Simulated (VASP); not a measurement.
# AlAs in VASP: one cell, several levels of theory, part 2 of 2

VASP 6.6.1, plane waves, PAW.

**3. r2SCAN**

The input, INCAR:

```
ENCUT = 520.000000
SIGMA = 0.010000
EDIFF = 1.00e-07
ALGO = Normal
METAGGA = R2SCAN
PREC = Accurate
IBRION = -1
ISIF = 2
ISMEAR = 0
NBANDS = 11
NELM = 120
NSW = 0
LASPH = .TRUE.
LCHARG = .TRUE.
LELF = .TRUE.
LWAVE = .FALSE.
LREAL = .FALSE.
```

The input, KPOINTS:

```
KPOINTS created by Atomic Simulation Environment
0
Gamma
8 8 8
0 0 0
```

The input, KPOINTS_OPT:

```
special points
6
Reciprocal
0.0000000000 0.0000000000 0.0000000000 1
-0.5000000000 -0.5000000000 0.0000000000 1
-0.3750000000 -0.3750000000 0.2500000000 1
-0.3750000000 0.0000000000 0.3750000000 1
0.0000000000 0.0000000000 0.5000000000 1
-0.5000000000 -0.2500000000 0.2500000000 1
```

The input, POSCAR:

```
Al As
 1.0000000000000000
     0.0000000000000000    2.8673138841000001    2.8117172128000001
     2.8673138841000001    0.0000000000000000    2.8117172128000001
     2.8673138841000001    2.8673138841000001    0.0000000000000000
 Al  As
   1   1
Cartesian
  0.0000000000000000  0.0000000000000000  0.0000000000000000
  1.4336569420499998  1.4336569420499998  1.4058586063999998
```

On the command line:

```
mpirun -np 1 vasp_std
```

Standard output, without the iteration lines:

```text
POSCAR found type information on POSCAR AlAs
 POSCAR found :  2 types and       2 ions
 -----------------------------------------------------------------------------
|                                                                             |
|                                                                             |
|     You enforced a specific xc type in the INCAR file but a different       |
|     I HOPE YOU KNOW WHAT YOU ARE DOING!                                     |
|                                                                             |
 -----------------------------------------------------------------------------

 LDA part: xc-table for (None), standard interpolation
 POSCAR, INCAR and KPOINTS ok, starting setup
 FFT: planning ... GRIDC
 FFT: planning ... GRID_SOFT
 FFT: planning ... GRID
 WAVECAR not read
 entering main loop
 Start KPOINTS_OPT (optional k-point list driver)
k-point batch [1-6\6]
```

OSZICAR:

```text
N       E                     dE             d eps       ncg     rms          rms(c)
DAV:   1     0.717019684333E+00    0.71702E+00   -0.30007E+03  1298   0.555E+02
DAV:   2    -0.228524339923E+02   -0.23569E+02   -0.22607E+02  1629   0.899E+01
DAV:   3    -0.239326801814E+02   -0.10802E+01   -0.10781E+01  1665   0.194E+01
DAV:   4    -0.239406434350E+02   -0.79633E-02   -0.79628E-02  1498   0.194E+00
DAV:   5    -0.239408075386E+02   -0.16410E-03   -0.16410E-03  1628   0.275E-01    0.430E+00
DAV:   6    -0.226819454468E+02    0.12589E+01   -0.63788E-01  1461   0.352E+00    0.249E+00
DAV:   7    -0.226856930978E+02   -0.37477E-02   -0.17950E-01  1457   0.195E+00    0.103E+00
DAV:   8    -0.226919599235E+02   -0.62668E-02   -0.11748E-02  1599   0.676E-01    0.183E-01
DAV:   9    -0.226918444473E+02    0.11548E-03   -0.12641E-03  1552   0.156E-01    0.127E-01
DAV:  10    -0.226918876147E+02   -0.43167E-04   -0.12888E-04  1511   0.859E-02    0.400E-02
DAV:  11    -0.226918845504E+02    0.30643E-05   -0.94983E-06  1504   0.150E-02    0.199E-02
DAV:  12    -0.226918858288E+02   -0.12785E-05   -0.50159E-06  1499   0.918E-03    0.383E-03
DAV:  13    -0.226918860055E+02   -0.17671E-06   -0.81659E-07  1445   0.377E-03    0.727E-04
DAV:  14    -0.226918859174E+02    0.88161E-07   -0.27108E-08   820   0.103E-03
   1 F= -.22691886E+02 E0= -.22691886E+02  d E =-.100557E-42
       N       E                     dE             ncg
DAV:   1     0.896645204086E+03   -0.12492E+04      132
DAV:   2     0.754005516659E+03   -0.14264E+03      193
DAV:   3     0.749045891628E+03   -0.49596E+01      178
DAV:   4     0.749006663178E+03   -0.39228E-01      167
DAV:   5     0.749005763027E+03   -0.90015E-03      150
DAV:   6     0.749005732571E+03   -0.30457E-04      167
DAV:   7     0.749005731721E+03   -0.84953E-06      172
DAV:   8     0.749005731689E+03   -0.32425E-07      143
```

From OUTCAR:

```text
k-points           NKPTS =     59   k-points in BZ     NKDIM =     59   number of bands    NBANDS=     11

   NELECT =       8.0000    total number of electrons

   dimension x,y,z NGX =    30 NGY =   30 NGZ =   30
   dimension x,y,z NGXF=    60 NGYF=   60 NGZF=   60

  energy-cutoff  :      520.00
  volume of cell :       46.23
      direct lattice vectors                 reciprocal lattice vectors
     0.000000000  2.867313884  2.811717213    -0.174379234  0.174379234  0.177827271
     2.867313884  0.000000000  2.811717213     0.174379234 -0.174379234  0.177827271
     2.867313884  2.867313884  0.000000000     0.174379234  0.174379234 -0.177827271

 k-points in reciprocal lattice and weights: KPOINTS created by Atomic Simulation Env
   0.00000000  0.00000000  0.00000000       0.002
   0.12500000  0.00000000  0.00000000       0.016
   0.25000000  0.00000000  0.00000000       0.016
   0.37500000 -0.00000000  0.00000000       0.016
   0.50000000  0.00000000  0.00000000       0.008
   0.12500000  0.12500000  0.00000000       0.004
   0.25000000  0.12500000  0.00000000       0.016
   0.37500000  0.12500000  0.00000000       0.016
[... 51 more k-points ...]

 E-fermi :   3.6616

 k-point     1 :       0.0000    0.0000    0.0000
  band No.  band energies     occupation
      1      -8.7063      2.00000
      2       3.4713      2.00000
      3       3.4713      2.00000
      4       3.5680      2.00000
      5       6.0421      0.00000
      6       8.1557      0.00000
      7       8.1911      0.00000
      8       8.1911      0.00000
      9      12.8063      0.00000
     10      13.1251      0.00000
     11      13.1654      0.00000

 k-point     2 :       0.1250    0.0000    0.0000
  band No.  band energies     occupation
      1      -8.5499      2.00000
      2       2.1183      2.00000
      3       3.3012      2.00000
      4       3.3847      2.00000
      5       6.7406      0.00000
      6       8.4444      0.00000
      7       8.4741      0.00000
      8       8.6297      0.00000
      9      12.2738      0.00000
     10      12.5357      0.00000
     11      13.8487      0.00000

 k-point     3 :       0.2500    0.0000    0.0000
  band No.  band energies     occupation
      1      -8.1170      2.00000
      2       0.1256      2.00000
      3       2.9616      2.00000
      4       3.0804      2.00000
      5       6.5488      0.00000
      6       8.7854      0.00000
      7       8.8563      0.00000
      8      10.4493      0.00000
      9      12.2890      0.00000
     10      12.3563      0.00000
     11      13.6242      0.00000

 k-point     4 :       0.3750   -0.0000    0.0000
  band No.  band energies     occupation
      1      -7.5601      2.00000
      2      -1.4586      2.00000
      3       2.6870      2.00000
      4       2.8354      2.00000
      5       6.1977      0.00000
      6       8.6371      0.00000
      7       8.7896      0.00000
      8      11.7970      0.00000
      9      13.5831      0.00000
     10      13.7324      0.00000
     11      13.9791      0.00000

 k-point     5 :       0.5000    0.0000    0.0000
  band No.  band energies     occupation
      1      -7.2649      2.00000
      2      -2.1066      2.00000
      3       2.5865      2.00000
      4       2.7461      2.00000
      5       6.0652      0.00000
      6       8.5128      0.00000
      7       8.6816      0.00000
      8      11.8622      0.00000
      9      15.3415      0.00000
     10      15.7273      0.00000
     11      15.8772      0.00000

 k-point     6 :       0.1250    0.1250    0.0000
  band No.  band energies     occupation
      1      -8.4926      2.00000
      2       2.2298      2.00000
      3       2.9624      2.00000
      4       2.9624      2.00000
      5       7.3807      0.00000
      6       7.5351      0.00000
      7       9.0174      0.00000
      8       9.0174      0.00000
      9      11.5965      0.00000
     10      13.1017      0.00000
     11      14.2694      0.00000

 k-point     7 :       0.2500    0.1250    0.0000
  band No.  band energies     occupation
      1      -8.1452      2.00000
      2       0.6565      2.00000
      3       2.5592      2.00000
      4       2.6814      2.00000
      5       7.2010      0.00000
      6       8.0597      0.00000
      7       9.6192      0.00000
      8       9.6601      0.00000
      9      11.6944      0.00000
     10      13.2723      0.00000
     11      14.8739      0.00000

 k-point     8 :       0.3750    0.1250    0.0000
  band No.  band energies     occupation
      1      -7.6136      2.00000
      2      -0.9703      2.00000
      3       2.2562      2.00000
      4       2.3166      2.00000
      5       6.9091      0.00000
      6       8.5690      0.00000
      7       9.5284      0.00000
      8      10.1196      0.00000
      9      13.3048      0.00000
     10      14.4746      0.00000
     11      14.7119      0.00000

 k-point     9 :       0.5000    0.1250    0.0000
  band No.  band energies     occupation
      1      -7.1967      2.00000
      2      -1.9191      2.00000
      3       1.8937      2.00000
      4       2.3147      2.00000
      5       6.7634      0.00000
      6       8.5025      0.00000
      7       9.1770      0.00000
      8      11.7550      0.00000
      9      13.5837      0.00000
     10      15.6708      0.00000
     11      15.9840      0.00000

 k-point    10 :      -0.3750    0.1250    0.0000
  band No.  band energies     occupation
      1      -7.3083      2.00000
      2      -1.6910      2.00000
      3       1.7512      2.00000
      4       2.5471      2.00000
      5       6.8810      0.00000
      6       8.6151      0.00000
      7       8.9999      0.00000
      8      12.0571      0.00000
      9      13.2352      0.00000
     10      14.0820      0.00000
     11      15.5895      0.00000

 k-point    11 :      -0.2500    0.1250    0.0000
  band No.  band energies     occupation
      1      -7.8195      2.00000
      2      -0.4539      2.00000
      3       1.9149      2.00000
      4       2.9329      2.00000
      5       7.2099      0.00000
      6       8.8798      0.00000
      7       8.9364      0.00000
      8      10.4914      0.00000
      9      11.5887      0.00000
     10      13.9392      0.00000
     11      15.1445      0.00000

[... the tables of k-points 12 to 59 left out ...]

  Total       -0.3471779     -0.3471779     -0.0114956      0.0000000      0.0000000      0.0000000
  in kB      -12.0312433    -12.0312433     -0.3983729      0.0000000      0.0000000      0.0000000
  external PRESSURE =      -8.1536199 kB  Pullay stress =       0.0000000 kB

 POSITION                                       TOTAL-FORCE (eV/Angst)
 -----------------------------------------------------------------------------------
      0.00000      0.00000      0.00000         0.000000      0.000000      0.000000
      1.43366      1.43366      1.40586        -0.000000     -0.000000      0.000000
 -----------------------------------------------------------------------------------
    total drift:                               -0.000002     -0.000002     -0.000001

  FREE ENERGIE OF THE ION-ELECTRON SYSTEM (eV)
  ---------------------------------------------------
  free  energy   TOTEN  =       -22.6918859174 eV

  energy  without entropy=      -22.6918859174  energy(sigma->0) =      -22.69188592
```

Hardware: 1 MPI rank of Intel Xeon Platinum 8488C, shared host.

The levels at the points of KPOINTS_OPT are read from vasprun.xml.

Near the gap, in eV above the top of the last filled band v; c is the band after it:

| point | v−1 | v | c | c+1 |
| --- | --- | --- | --- | --- |
| Γ | -0.10 | 0.00 | 2.47 | 4.59 |
| X | -2.35 | -2.35 | 1.69 | 2.49 |
| U | -3.48 | -1.98 | 2.47 | 5.17 |
| K | -3.48 | -1.84 | 2.62 | 5.41 |
| L | -0.98 | -0.82 | 2.50 | 4.94 |
| W | -3.25 | -2.88 | 4.58 | 5.91 |

r2SCAN gives an indirect gap of 1.69 eV, from Γ to X; the least direct gap is 2.47 eV. The pressure is -0.82 GPa; the forces vanish within 0.01 eV/Å.

The maps below are laid out on this run's own conventional cell (a, b, c = 4.055, 4.055, 5.623 Å).

Density in a lattice plane of the grid's cell (edges 4.05 and 5.62 Å, at 0.000 of the third edge), which holds Al and As.

Ten even steps from '0' (-0.33 e/Å³) to '9' (0.66 e/Å³):
```
344566666666666544
445677888888877654
455678998889987655
455679984248997655
444578962026987544
344567874247876544
334456888888865443
333445678887654433
333344556665544333
333334444544443333
333333344444333333
333333333333333333
333333333333333333
333333333333333333
444333333333333344
444433333333333444
444443333333334444
444444333333344444
334444444444444443
334455555555555443
```
Columns run along the first of these edges and rows up along the second, over one cell in 18 and 20 even steps from the bottom left corner. Atoms in the plane (fractional): Al at (0.00, 0.00), As at (0.50, 0.75).

ELF in the same plane.

Ten even steps from ' ' (0.00) to '@' (0.93):
```
  ..++%%@@@@@@%%%%%%%%%%@@@@@@%%++..
..--##@@@@@@@@@@%%%%%%@@@@@@@@@@##--
--++%%@@@@@@@@@@%%##%%@@@@@@@@@@%%++
--++##@@@@@@@@##**==**##@@@@@@@@##++
::--**%%%%%%%%**==--==**%%%%%%%%**--
..::==**##%%%%##++==++##%%%%##**==::
  ..::==**##%%%%######%%%%##**==::..
    ..--++**##%%%%%%%%%%##**++--..  
      ..--++**##%%%%%%##**++--..    
        ..::==++******++==::..      
            ..::--==--::..          
                ......              
                                    
......                          ....
::::::....                  ....::::
------::....              ....::----
------::::....          ....::::----
........::::::..........::::::......
      ..--==================--..    
    ..==##########**##########==..  
```
Columns run along the first of these edges and rows up along the second, over one cell in 18 and 20 even steps from the bottom left corner. Atoms in the plane (fractional): Al at (0.00, 0.00), As at (0.50, 0.75).

Both are smooth fields of the valence electrons: close to the nuclei they are not physical.

The highest ELF values outside the cores: 0.94 on the Al–As line, 1.1 Å from Al.

**4. Results**

What follows sums up all 2 parts.

```
 level  gap (eV)  pressure (GPa)  unnamed: gap (eV)  unnamed: pressure (GPa)
   PBE      1.35            1.30              1.36                    1.13
r2SCAN      1.69           -0.82              1.70                   -0.77
```

In words: The gap spans 1.35 eV (PBE) to 1.69 eV (r2SCAN). The pressure is highest with PBE (1.3 GPa) and lowest with r2SCAN (-0.8 GPa), which orders the cells that they would relax to. The two programs agree on the gap within 0.02 eV, far less than the spread between functionals. The two codes have different PAW datasets and cutoffs. VASP's cell holds 8 valence electrons and the unnamed code's 18.

Wall times with 2 atoms in the input: PBE single point, 32 s; r2SCAN single point, 1.8 min. They ran on one MPI rank of Intel Xeon Platinum 8488C. This isn't a like-for-like benchmark. The machines were shared with other jobs, which can slow a run.
